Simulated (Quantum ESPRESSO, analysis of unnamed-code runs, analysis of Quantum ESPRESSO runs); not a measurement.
# Charge-transition level of the Sb-vacancy pair (E centre) in Si (PBE) (Quantum ESPRESSO), part 3 of 4

Subject: Sb-vacancy pair (E centre) in Si. Wanted: its charge-transition level, in one set-up (PBE, GBRV 1.5 PBE, 32-site cell, PBE lattice, k: the single point 1/4 1/4 1/4 then 2x2x2 shifted, dielectric constants 11.7 and 11.7 (handbook)). The model is a cell of 32 host atoms with 1 site emptied and Sb put on another atom's site. The level is the Fermi energy at which two charge states have equal formation energy, after a correction for the images of the charge. A small cell is quick and shows the size of the effect, at the price of close images.

Quantum ESPRESSO 7.5; PBE, GBRV 1.5 PBE, 32-site cell, PBE lattice, k: the single point 1/4 1/4 1/4 then 2x2x2 shifted, dielectric constants 11.7 and 11.7 (handbook).

So far: The structure; Relaxation, charge 0; Single point, charge 0.

## (4) Relaxation, charge −1

Level of this step: Quantum ESPRESSO plane-wave DFT, PBE, GBRV 1.5 PBE potentials; relaxation of all atoms of a defect supercell (Quantum ESPRESSO).

File pw.in:

```
&CONTROL
  calculation = 'relax'
  prefix = 'pwscf'
  outdir = './tmp'
  pseudo_dir = './pseudo'
  tprnfor = .true.
  disk_io = 'low'
  nstep = 70
  forc_conv_thr = 0.00078
  etot_conv_thr = 0.0001
/
&SYSTEM
  ibrav = 0
  nat = 31
  ntyp = 2
  ecutwfc = 45
  ecutrho = 360
  nbnd = 72
  occupations = 'smearing'
  smearing = 'fd'
  degauss = 0.00073499
  tot_charge = -1
  nosym = .true.
/
&ELECTRONS
  conv_thr = 3d-08
  electron_maxstep = 100
  mixing_beta = 0.5
/
&IONS
  ion_dynamics = 'bfgs'
/
ATOMIC_SPECIES
Si    28.0850 si_pbe_v1.uspp.F.UPF
Sb   121.7600 sb_pbe_v1.4.uspp.F.UPF
CELL_PARAMETERS angstrom
  -5.4682344339    5.4682344339    5.4682344339
   5.4682344339   -5.4682344339    5.4682344339
   5.4682344339    5.4682344339   -5.4682344339
ATOMIC_POSITIONS crystal
Si    -0.0117415990    0.0020181230    0.5004052652
Si    -0.0152843323    0.2422334182    0.2401318045
[... 2 atom lines left out ...]
Si     0.2558120426    0.0153262516    0.2561054520
Si     0.2637263902    0.2597063749    0.0130770317
Si     0.2462136186    0.4855070354    0.7407677977
[... 2 atom lines left out ...]
Si     0.5132493477    0.2605101698    0.7524356051
Si     0.4941565365    0.7558573433    0.2583265232
Si     0.7451871354   -0.0006178791    0.7601162211
Si     0.7526303118    0.2555639087    0.4909048224
[... 1 atom line left out ...]
Si     0.7438560324    0.7350066086   -0.0100511450
[... 6 atom lines left out ...]
Sb     0.2577964358    0.5020555539    0.5140999805
[... 2 atom lines left out ...]
Si     0.5021382933    0.2388959994    0.5020866588
Si     0.5144740708    0.5092448111    0.2620629175
[... 4 atom lines left out ...]
Si     0.7441161345    0.7400785464    0.7350286948
K_POINTS crystal
1
0.25 0.25 0.25 1.0
```

Started as:

```console
> OMP_NUM_THREADS=1 mpirun -n 4 pw.x -in pw.in > pw.out
```

The log of the run:

```text
[banner, memory and clock lines left out]
          URL

     bravais-lattice index     =            0
     lattice parameter (alat)  =      17.8981  a.u.
     unit-cell volume          =    4413.6508 (a.u.)^3
     number of atoms/cell      =           31
     number of atomic types    =            2
     number of electrons       =       136.00
     number of Kohn-Sham states=           72
     kinetic-energy cutoff     =      45.0000  Ry
     charge density cutoff     =     360.0000  Ry
     scf convergence threshold =      3.0E-08
     mixing beta               =       0.5000
     number of iterations used =            8  plain     mixing
     energy convergence thresh.=      1.0E-04
     force convergence thresh. =      7.8E-04
     Exchange-correlation=  SLA  PW   PBX  PBC
                           (   1   4   3   4   0   0   0)
     nstep                     =           70

     celldm(1)=  17.898087  celldm(2)=   0.000000  celldm(3)=   0.000000
     celldm(4)=   0.000000  celldm(5)=   0.000000  celldm(6)=   0.000000

     crystal axes: (cart. coord. in units of alat)
               a(1) = (  -0.577350   0.577350   0.577350 )
               a(2) = (   0.577350  -0.577350   0.577350 )
               a(3) = (   0.577350   0.577350  -0.577350 )

     reciprocal axes: (cart. coord. in units 2 pi/alat)
               b(1) = ( -0.000000  0.866025  0.866025 )
               b(2) = (  0.866025 -0.000000  0.866025 )
               b(3) = (  0.866025  0.866025  0.000000 )

     PseudoPot. # 1 for Si read from file:
     si_pbe_v1.uspp.F.UPF
     Pseudo is Ultrasoft + core correction, Zval =  4.0
     Generated by new atomic code, or converted to UPF format
     Using radial grid of  899 points,  6 beta functions with:
                l(1) =   0
                l(2) =   0
                l(3) =   1
                l(4) =   1
                l(5) =   2
                l(6) =   2
     Q(r) pseudized with  8 coefficients,  rinner =    0.900   0.900   0.900
                                                       0.900   0.900

     PseudoPot. # 2 for Sb read from file:
     sb_pbe_v1.4.uspp.F.UPF
     Pseudo is Ultrasoft + core correction, Zval = 15.0
     Generated by new atomic code, or converted to UPF format
     Using radial grid of  891 points,  6 beta functions with:
                l(1) =   0
                l(2) =   0
                l(3) =   1
                l(4) =   1
                l(5) =   2
                l(6) =   2
     Q(r) pseudized with  8 coefficients,  rinner =    1.350   1.350   1.350
                                                       1.350   1.350

     atomic species   valence    mass     pseudopotential
     Si                4.00    28.08500     Si( 1.00)
     Sb               15.00   121.76000     Sb( 1.00)

     No symmetry found

   Cartesian axes

     site n.     atom                  positions (alat units)
         1        Si     tau(   1) = (   0.2968533   0.2809649  -0.2945230  )
         2        Si     tau(   2) = (   0.2873181  -0.0100378  -0.0076110  )
         3        Si     tau(   3) = (   0.2807981  -0.2983960   0.2906711  )
         4        Si     tau(   4) = (   0.8709642   0.0036816   0.0110716  )
         5        Si     tau(   5) = (   0.0090180   0.2867071   0.0086792  )
         6        Si     tau(   6) = (   0.0052291   0.0098710   0.2946540  )
         7        Si     tau(   7) = (   0.5658386   0.2895264  -0.0052234  )
         8        Si     tau(   8) = (   0.5723100  -0.0065586   0.2982724  )
         9        Si     tau(   9) = (  -0.2780167   0.2953676   0.2901362  )
        10        Si     tau(  10) = (   0.2884999   0.5803379   0.0123114  )
        11        Si     tau(  11) = (   0.3002379  -0.0019481   0.5725510  )
        12        Si     tau(  12) = (   0.0082626   0.8694440  -0.0089760  )
        13        Si     tau(  13) = (  -0.0035574   0.5704055   0.2986572  )
        14        Si     tau(  14) = (   0.0053782   0.2982533   0.5836638  )
        15        Si     tau(  15) = (  -0.0109122  -0.0006938   0.8596248  )
        16        Si     tau(  16) = (   0.1343250   0.1376553  -0.1403850  )
[...]
22        Sb     tau(  22) = (   0.4378388   0.1557927   0.1418850  )
[...]
24        Si     tau(  24) = (   0.1449424   0.7111721  -0.1372962  )
        25        Si     tau(  25) = (   0.1378969   0.4418629   0.1379565  )
        26        Si     tau(  26) = (   0.1482830   0.1543212   0.4397423  )
        27        Si     tau(  27) = (   0.1384817  -0.1389161   0.7315287  )
        28        Si     tau(  28) = (  -0.1368807   0.7312560   0.1479942  )
        29        Si     tau(  29) = (  -0.1493416   0.4446524   0.4329543  )
        30        Si     tau(  30) = (  -0.1454344   0.1546350   0.7289876  )
        31        Si     tau(  31) = (   0.4220379   0.4267001   0.4325312  )

     number of k points=     1  Fermi-Dirac smearing, width (Ry)=  0.0007
                       cart. coord. in units 2pi/alat
        k(    1) = (   0.4330127   0.4330127   0.4330127), wk =   2.0000000

     Dense  grid:   509275 G-vectors     FFT dimensions: ( 120, 120, 120)

     Smooth grid:   180313 G-vectors     FFT dimensions: (  80,  80,  80)

     Initial potential from superposition of free atoms

     starting charge     133.9799, renormalised to     136.0000
     Starting wfcs are  129 randomized atomic wfcs

     Self-consistent Calculation

     iteration #  1     ecut=    45.00 Ry     beta= 0.50
     Davidson diagonalization with overlap
     ethr =  1.00E-02,  avg # of iterations =  3.0

     total energy              =    -471.35155800 Ry
     estimated scf accuracy    <       1.43015355 Ry

     iteration #  2     ecut=    45.00 Ry     beta= 0.50
     Davidson diagonalization with overlap
     ethr =  1.05E-03,  avg # of iterations =  7.0

     total energy              =    -471.39362019 Ry
     estimated scf accuracy    <       1.64901007 Ry

     iteration #  3     ecut=    45.00 Ry     beta= 0.50
     Davidson diagonalization with overlap
     ethr =  1.05E-03,  avg # of iterations =  3.0

     total energy              =    -471.66600227 Ry
     estimated scf accuracy    <       0.19746712 Ry

     iteration #  4     ecut=    45.00 Ry     beta= 0.50
     Davidson diagonalization with overlap
     ethr =  1.45E-04,  avg # of iterations =  7.0

     total energy              =    -471.66680064 Ry
     estimated scf accuracy    <       0.40145260 Ry

     iteration #  5     ecut=    45.00 Ry     beta= 0.50
     Davidson diagonalization with overlap
[...]
estimated scf accuracy    <       0.00022563 Ry

[... 223 further cycles ...]
     iteration #  3     ecut=    45.00 Ry     beta= 0.50
     Davidson diagonalization with overlap
     ethr =  1.31E-07,  avg # of iterations =  5.0

     total energy              =    -471.95867231 Ry
     estimated scf accuracy    <       0.00016823 Ry

     iteration #  4     ecut=    45.00 Ry     beta= 0.50
     Davidson diagonalization with overlap
     ethr =  1.24E-07,  avg # of iterations =  1.0

     total energy              =    -471.95867941 Ry
     estimated scf accuracy    <       0.00000815 Ry

     iteration #  5     ecut=    45.00 Ry     beta= 0.50
     Davidson diagonalization with overlap
     ethr =  5.99E-09,  avg # of iterations =  5.0

     total energy              =    -471.95867979 Ry
     estimated scf accuracy    <       0.00000437 Ry

     iteration #  6     ecut=    45.00 Ry     beta= 0.50
     Davidson diagonalization with overlap
     ethr =  3.22E-09,  avg # of iterations =  2.0

     total energy              =    -471.95868007 Ry
     estimated scf accuracy    <       0.00000060 Ry

     iteration #  7     ecut=    45.00 Ry     beta= 0.50
     Davidson diagonalization with overlap
     ethr =  4.43E-10,  avg # of iterations =  4.0

     total energy              =    -471.95868013 Ry
     estimated scf accuracy    <       0.00000048 Ry

     iteration #  8     ecut=    45.00 Ry     beta= 0.50
     Davidson diagonalization with overlap
     ethr =  3.52E-10,  avg # of iterations =  2.0

     total energy              =    -471.95868014 Ry
     estimated scf accuracy    <       0.00000007 Ry

     iteration #  9     ecut=    45.00 Ry     beta= 0.50
     Davidson diagonalization with overlap
     ethr =  4.80E-11,  avg # of iterations =  2.0

     total energy              =    -471.95868015 Ry
     estimated scf accuracy    <       0.00000003 Ry

     iteration # 10     ecut=    45.00 Ry     beta= 0.50
     Davidson diagonalization with overlap
     ethr =  1.91E-11,  avg # of iterations =  2.0

     total energy              =    -471.95868015 Ry
     estimated scf accuracy    <          3.5E-09 Ry

     iteration # 11     ecut=    45.00 Ry     beta= 0.50
     Davidson diagonalization with overlap
     ethr =  2.59E-12,  avg # of iterations =  5.0

     total energy              =    -471.95868015 Ry
     estimated scf accuracy    <          1.1E-09 Ry

     iteration # 12     ecut=    45.00 Ry     beta= 0.50
     Davidson diagonalization with overlap
     ethr =  7.80E-13,  avg # of iterations =  2.0

     End of self-consistent calculation

          k = 0.4330 0.4330 0.4330 ( 22552 PWs)   bands (ev):

   -22.4976 -22.4964 -22.4629 -22.4586 -22.4465  -5.1178  -5.0451  -5.0359
    -4.8386  -3.4567  -3.2173  -3.2094  -3.1854  -3.1811  -3.1729  -3.1601
    -3.1549  -3.1501  -3.0046  -2.9719  -2.1220  -0.5140  -0.3724  -0.3597
    -0.3488  -0.3401  -0.3342  -0.3151  -0.3026  -0.2947  -0.0468  -0.0456
     1.2573   2.1333   2.1852   2.1916   2.3514   2.4567   2.4668   2.5145
     2.5166   2.5561   2.5583   2.5618   2.5723   2.8405   2.8421   2.8533
     3.7155   3.7524   3.7606   3.8009   3.8200   3.8560   3.8712   3.8813
     3.9216   3.9287   4.5163   4.5179   4.5347   5.2332   5.2505   5.2577
     5.2894   5.2981   6.1726   6.5054   6.5178   7.4430   7.4682   7.4903

     the Fermi energy is     6.5116 ev

!    total energy              =    -471.95868015 Ry
     estimated scf accuracy    <          1.4E-10 Ry
     smearing contrib. (-TS)   =      -0.00190381 Ry
     internal energy E=F+TS    =    -471.95677634 Ry

     The total energy is F=E-TS. E is the sum of the following terms:
     one-electron contribution =     -57.99363487 Ry
     hartree contribution      =      90.52086942 Ry
     xc contribution           =    -173.51748285 Ry
     ewald contribution        =    -330.96652804 Ry

     convergence has been achieved in  12 iterations

     Forces acting on atoms (cartesian axes, Ry/au):

     atom    1 type  1   force =     0.00040460   -0.00034054    0.00009957
     atom    2 type  1   force =     0.00024200    0.00004246    0.00003898
     atom    3 type  1   force =    -0.00013547   -0.00050475    0.00011967
     atom    4 type  1   force =     0.00021280   -0.00006221    0.00010373
     atom    5 type  1   force =     0.00009719    0.00044149   -0.00043087
     atom    6 type  1   force =     0.00031232   -0.00021917    0.00017342
     atom    7 type  1   force =     0.00001279    0.00006727   -0.00009750
     atom    8 type  1   force =    -0.00052241    0.00031425   -0.00014437
     atom    9 type  1   force =    -0.00066210    0.00013671   -0.00007984
     atom   10 type  1   force =    -0.00030552   -0.00034087    0.00016779
     atom   11 type  1   force =    -0.00013189   -0.00031880   -0.00051184
     atom   12 type  1   force =     0.00055467    0.00014876    0.00016650
     atom   13 type  1   force =    -0.00003683   -0.00016756    0.00030986
     atom   14 type  1   force =     0.00021263    0.00031597    0.00036536
     atom   15 type  1   force =    -0.00006250   -0.00040453    0.00010353
     atom   16 type  1   force =     0.00016143    0.00011618   -0.00014844
[...]
atom   24 type  1   force =     0.00019696    0.00002648    0.00008112
     atom   25 type  1   force =     0.00003100   -0.00075147   -0.00028286
     atom   26 type  1   force =    -0.00054711    0.00000167    0.00007545
     atom   27 type  1   force =    -0.00005410    0.00008230    0.00011134
     atom   28 type  1   force =    -0.00027513    0.00031985    0.00026080
     atom   29 type  1   force =    -0.00064206    0.00025144   -0.00038309
     atom   30 type  1   force =    -0.00050396   -0.00042289   -0.00008088
     atom   31 type  1   force =     0.00051356    0.00008361    0.00025900

     Total force =     0.002990     Total SCF correction =     0.000024
     Energy error            =      1.9E-05 Ry
     Gradient error          =      7.5E-04 Ry/Bohr

     bfgs converged in  20 scf cycles and  19 bfgs steps
     (criteria: energy <  1.0E-04 Ry, force <  7.8E-04 Ry/Bohr)

     End of BFGS Geometry Optimization

     Final energy             =    -471.9586801477 Ry

     File ./tmp/pwscf.bfgs deleted, as requested
Begin final coordinates

ATOMIC_POSITIONS (crystal)
Si               0.0017169691        0.0008011604        0.5017427386
Si              -0.0085474492        0.2404299694        0.2430553205
Si               0.0012359486        0.4995088122        0.0024000741
Si              -0.0002541039        0.7512527139        0.7521590077
Si               0.2552526121        0.0031439380        0.2544286477
Si               0.2579665736        0.2548059007        0.0118346912
Si               0.2496109596        0.4992568705        0.7608719209
Si               0.2524416480        0.7575639303        0.5019173434
Si               0.5007027708       -0.0007077955        0.0013061959
Si               0.5022005630        0.2511622017        0.7480702693
Si               0.5039784320        0.7483302144        0.2550688987
Si               0.7513463226       -0.0038953676        0.7493038239
Si               0.7461798496        0.2497309042        0.5017260187
Si               0.7503462809        0.5008169280        0.2508765095
Si               0.7483885843        0.7454597362       -0.0083660475
Si              -0.0008645506       -0.0048599650        0.2469586950
[...]
Si               0.5036225859        0.0026947092        0.7522998373
Si               0.5005606786        0.2613628522        0.5002099078
Si               0.5096546205        0.5043727448        0.2685581052
Si               0.5030524779        0.7497980584        0.0039769627
Si               0.7516291893        0.0013598569        0.5019571521
Si               0.7491340188        0.2502276794        0.2523140132
Si               0.7505592431        0.4994270796       -0.0003121595
Si               0.7409656255        0.7379163501        0.7338559950
End final coordinates
```

Hardware: 4 MPI ranks of Arm Neoverse V1, shared host.

Relaxation path:

```csv
step,energy less that of the first step (eV)
0,0.0000
1,-2.1112
2,-3.0856
3,-3.2221
4,-3.3167
5,-3.3909
6,-3.4299
7,-3.4544
8,-3.4741
9,-3.4866
10,-3.4939
11,-3.4984
12,-3.5008
13,-3.5020
14,-3.5028
15,-3.5035
16,-3.5040
17,-3.5043
18,-3.5047
19,-3.5049
```

The atoms that moved most (Å):

```csv
atom,dx,dy,dz,length
Sb22,-0.304,0.178,0.249,0.431
Si25,0.121,-0.142,0.124,0.224
Si7,0.167,0.053,-0.016,0.176
Si13,0.063,0.056,-0.126,0.152
Si3,0.078,0.115,-0.028,0.142
Si11,-0.113,0.077,0.030,0.140
Si12,-0.111,-0.008,0.075,0.134
Si1,-0.073,0.088,0.060,0.129
```

Final coordinates:

```
CELL_PARAMETERS angstrom
-5.46823 5.46823 5.46823
5.46823 -5.46823 5.46823
5.46823 5.46823 -5.46823
ATOMIC_POSITIONS crystal
Si 0.00172 0.00080 0.50174
Si 0.99145 0.24043 0.24306
Si 0.00124 0.49951 0.00240
Si 0.99975 0.75125 0.75216
Si 0.25525 0.00314 0.25443
Si 0.25797 0.25481 0.01183
Si 0.24961 0.49926 0.76087
Si 0.25244 0.75756 0.50192
Si 0.50070 0.99929 0.00131
Si 0.50220 0.25116 0.74807
Si 0.50398 0.74833 0.25507
Si 0.75135 0.99610 0.74930
Si 0.74618 0.24973 0.50173
Si 0.75035 0.50082 0.25088
Si 0.74839 0.74546 0.99163
Si 0.99914 0.99514 0.24696
Si 0.00073 0.24783 0.99970
Si 0.99822 0.49979 0.75148
Si 0.00148 0.75048 0.50204
Si 0.25186 0.00053 0.00314
Si 0.25370 0.24997 0.75655
Sb 0.29683 0.49702 0.50265
Si 0.25261 0.75120 0.25098
Si 0.50362 0.00269 0.75230
Si 0.50056 0.26136 0.50021
Si 0.50965 0.50437 0.26856
Si 0.50305 0.74980 0.00398
Si 0.75163 0.00136 0.50196
Si 0.74913 0.25023 0.25231
Si 0.75056 0.49943 0.99969
Si 0.74097 0.73792 0.73386
```

The atoms nearest to the centre after the run:

```csv
atom,distance (Å)
Sb22,1.924
Si26,2.238
Si31,2.251
Si25,2.263
Si6,3.775
Si15,3.802
Si11,3.815
Si12,3.837
Si13,3.839
Si5,3.842
Si10,3.843
Si14,3.863
Si4,3.865
```

First to last step the energy falls by 3.505 eV; the largest move, 0.43 Å, is that of Sb22. Judged within 0.08 Å, the space group went from P1 to Cm.

[end of part 3 of 4]

[Logs are printed without paths, hosts, clocks, repeated set-up lines and the standing remarks that a program may print on its own settings, such as how far it seeks lower states.]

[Hosts, paths, dates, database ids (printed as entryN), source tags and the programs' standing remarks are cut or masked in the printed files.]

[For some hosts the program warned that the k-mesh of the response run may be too coarse for force constants and the static dielectric constant; such warnings are not shown here.]
